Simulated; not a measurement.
Method: DFT PBE, scalar-relativistic, plane waves, PAW, and for the lanthanide a 4f-in-core norm-conserving potential. All cells share a 690 eV cutoff and Γ-centred k meshes spaced at most about 0.3 Å⁻¹ (2π included). No spin polarisation.

These are static total energies at zero pressure.

Two forms of HoAuF4 were relaxed alike.

1.

```cif
data_structure
_symmetry_space_group_name_H-M 'P4/mmm'
_symmetry_Int_Tables_number 123
_cell_length_a 3.8215
_cell_length_b 3.8215
_cell_length_c 6.1765
_cell_angle_alpha 90.000
_cell_angle_beta 90.000
_cell_angle_gamma 90.000
_cell_volume 90.20
loop_
_atom_site_label
_atom_site_type_symbol
_atom_site_symmetry_multiplicity
_atom_site_Wyckoff_symbol
_atom_site_fract_x
_atom_site_fract_y
_atom_site_fract_z
_atom_site_occupancy
Ho1 Ho 1 d 0.50000 0.50000 0.50000 1
Au1 Au 1 a 0.00000 0.00000 0.00000 1
F1 F 4 i 0.50000 0.00000 0.70257 1
```

2.

```cif
data_structure
_symmetry_space_group_name_H-M 'P-1'
_symmetry_Int_Tables_number 2
_cell_length_a 4.3278
_cell_length_b 4.3280
_cell_length_c 8.2262
_cell_angle_alpha 83.115
_cell_angle_beta 83.850
_cell_angle_gamma 89.808
_cell_volume 152.08
loop_
_atom_site_label
_atom_site_type_symbol
_atom_site_symmetry_multiplicity
_atom_site_Wyckoff_symbol
_atom_site_fract_x
_atom_site_fract_y
_atom_site_fract_z
_atom_site_occupancy
Ho1 Ho 1 d 0.50000 0.00000 0.00000 1
Au1 Au 1 f 0.50000 0.00000 0.50000 1
F1 F 1 a 0.00000 0.00000 0.00000 1
F2 F 1 e 0.50000 0.50000 0.00000 1
F3 F 2 i 0.44336 0.93662 0.26628 1
```

Question: Which would you expect to be lower, and how large is the difference?

Answer: Cell 2 is lower, by 146 meV/atom. Cell 1 has space group P4/mmm (No. 123), 15.0 Å³/atom and a gap of 0.90 eV on its mesh; cell 2 has space group P-1 (No. 2), 25.3 Å³/atom and a gap of 2.76 eV. Counting F atoms around Au and Ho (those within 1.25 times the shortest such distance or 1.15 times the sum of covalent radii, 1.27 where that leaves under three; the shortest distance is added where it exceeds 1.18 times the sum of covalent radii), cell 1 has Ho 8, Au 8 from 2.7 Å and cell 2 has Ho 6, Au 2. The lower one is the more open, so pressure narrows the difference. In cell 1, around Ho lie 8 F at 2.28 Å; Au has 8 F at 2.65 Å; F is surrounded by 2 Ho at 2.28 Å, 1 F at 2.50 Å, 2 Au at 2.65 Å and 4 F at 2.70 Å. In cell 2, Ho has 6 F at 2.16 Å; Au is surrounded by 2 F at 2.01 Å; F on a site of symmetry -1 has 2 Ho at 2.16 Å; 2 more sites not described. Both come from invented guesses.

These runs have no spin–orbit coupling, which can matter for Au. Kohn–Sham gaps at this level usually fall short of measured ones. Cells relaxed within their symmetry can be saddle points.

The lanthanide is trivalent by construction, without f bands, f moments or other valences.
